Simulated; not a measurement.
This guess for Zn₃CdTe₄ is about to be relaxed.

```
CELL_PARAMETERS angstrom
4.17777 0.00000 0.00000
0.00000 8.35555 0.00000
0.00000 0.00000 5.90826
ATOMIC_POSITIONS crystal
Zn 0.00000 0.75000 0.00000
Zn 0.50000 0.00000 0.50000
Zn 0.00000 0.25000 0.00000
Cd 0.50000 0.50000 0.50000
Te 0.50000 0.75000 0.75000
Te 0.00000 0.00000 0.25000
Te 0.50000 0.25000 0.75000
Te 0.00000 0.50000 0.25000
```

Level of theory: DFT PBE, scalar-relativistic, plane waves, PAW. Cutoff 420 eV, Gaussian smearing, Γ-centred meshes. Cell and atoms relax first on a coarse mesh and then on a converged one. In between, the cell is made exact in the group found at 0.06 Å. The steps can't lower the symmetry of their start. No spin polarisation.

A guess keeps its type if space group and coordination stay and the shape of the cell changes little (axis ratios within about 15 %, angles within 6°); the volume may change.

Question: Does it keep its structure type, or change into something else?

Answer: It keeps its type. The symmetry stays Pmm2 (No. 25). The volume per atom grows by 20.5 %, from 25.8 to 31.1 Å³. The shortest distance goes from 2.56 Å (Cd–Te and Zn–Te) to 2.67 Å (Zn–Te). Counting neighbours within 15 % of an atom's shortest distance, the start has Cd 4, Te 4, Zn 4 and the end Cd 4, Te 4, Zn 4.

The last run used a 6×4×6 mesh (in the run's order of axes) for its 8-atom cell and Gaussian smearing of 0.02 eV. Spin–orbit coupling, which can matter for Te, is left out. A later test with randomly moved atoms came back to the same energy, though modes that don't fit the test's cell weren't probed.

Wall times with 8 atoms in the input, where recorded: PBE single point, 14 s; PBE cell relaxation (2 runs), 93 s to 3.6 min each. They ran on one thread of Intel Xeon 6975P-C (Granite Rapids). Launch command: `dft run input.yaml --threads 1 --pin off --max-ram 2560MiB --backend cpu --events-out ev --progress --plain --runs-dir out`. The times give a sense of scale, and aren't a controlled comparison. The hosts were shared, so the times are rough. The program was a development build.
